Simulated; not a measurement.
## A series in volume scale on SiRu

Periodic Kohn-Sham DFT of a crystal at fixed atoms, scaled to volume_scale times the given cell; pressure positive in compression, energy less spherical unpolarised free atoms, largest_vzz the field gradient of largest size among the nuclei. The results are calculated, by an electronic-structure code.

The cell before it is scaled or strained (space group Fm-3m, No. 225):
```
CELL_PARAMETERS angstrom
0.00000 2.44290 2.44290
2.44290 0.00000 2.44290
2.44290 2.44290 0.00000
ATOMIC_POSITIONS crystal
Ru 0.00000 0.00000 0.00000
Si 0.50000 0.50000 0.50000
```

Settings of every row: method frozen-core PAW; functional PBE; relativity scalar; k mesh 12x12x12; filling fermi-dirac; smearing width 0.08 eV; wave cutoff 420 eV; paw set soft_2.

Atom start moment: 0 on all atoms.

Limits: the cell comes from a prototype or a list of computed structures and needn't be the stable phase.

| row | volume scale | V (Å³/atom) | pressure (GPa) |
| --- | --- | --- | --- |
| 1 | 0.9405 | 13.711 | 13.088 |
| 2 | 0.98 | 14.287 | 3.943 |
| 3 | 1 | 14.579 | ? |
| 4 | 1.02 | 14.87 | -3.507 |
| 5 | 1.06 | 15.453 | -9.487 |

Question: what pressure should row 3 give?

Worked fit of pressure. Take u = (V_r/V)^(2/3) − 1 with V_r = 14.579 Å³ an atom, which is twice the finite (Eulerian) strain; such expansions in the strain, on which the Birch-Murnaghan equation of state is built, carry the rest volume and the bulk modulus. The shown rows have u = 0.04177, 0.01358, -0.01309, -0.03807. Least squares give pressure = 0.007 + 279.711 × u + 799.2 × u² GPa; a straight line predicts inner rows, each left out in turn, worse (root mean square 0.81 against 0.023 GPa). The rows lie off it by 0.003, -0.010, 0.010, -0.004 (root mean square 0.0075 GPa). The pressure vanishes at u = -0.0000, or V = 14.58 Å³ an atom, and there the bulk modulus at fixed shape and fractions is B = −V dP/dV = (2/3)(1 + u) dP/du = 186 GPa. The withheld row has u = 0, so the fit gives 0.007 + 279.711 × (0) + 799.2 × (0)² = 0.007 GPa.

The calculation gave 0.015 GPa. The fit lies 0.008 GPa (53 % of the value, 0.035 % of the column's range) below it; its largest miss of a shown row is 0.010 GPa.

Timing: 5 timed runs behind this (inputs of 2 atoms) needed 2.4 to 12 s of wall time each (median 2.5 s), on one thread (processor not recorded). The program was a development build.
